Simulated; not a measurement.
Input and command of a plane-wave DFT calculation:

```yaml
crystal:
  lattice:
    - [6.6015324742, 0.0, 0.0]
    - [0.0, 3.5392383383, 0.0]
    - [0.0, 0.0, 4.8691557994]
  atoms:
    - { symbol: Ca, position: [0.18, 0.25, 0.125] }
    - { symbol: Ca, position: [0.82, 0.75, 0.875] }
    - { symbol: Ca, position: [0.32, 0.75, 0.625] }
    - { symbol: Ca, position: [0.68, 0.25, 0.375] }
    - { symbol: O, position: [0.036, 0.25, 0.61] }
    - { symbol: O, position: [0.964, 0.75, 0.39] }
    - { symbol: O, position: [0.464, 0.75, 0.11] }
    - { symbol: O, position: [0.536, 0.25, 0.89] }
basis:
  ecutwfc: 420
kpoints:
  mp_grid: { grid: [4, 6, 4] }
hamiltonian:
  xc: pbe
scf:
  occupations: { method: gaussian, width: 0.1 }
  lower_state_search: "off"
output:
  forces: true
  stress: true
  eigenvalues: true
relax:
  adjacent_minimum: "off"
  f_tol: 0.04
  max_steps: 70
  cell: { stress_tol: 0.4 }
```

```bash
dft run input.yaml --threads 1 --pin off --max-ram 2560MiB --backend cpu --events-out ev --progress --plain --runs-dir out
```

Processor: Arm Neoverse V1, 1 thread, on a host shared with other jobs.

**Question.** Estimate time, memory and problem size.

**Answer.** About 2 min on 1 thread of Arm Neoverse V1, on a shared host, peak memory 0.42 GiB. It solves 40 bands at 36 k points (the mesh reduced by the symmetry that the task leaves, which can be less than the crystal's) with about 2189 plane waves (on the last cell), in 66 SCF iterations over 10 ionic steps.
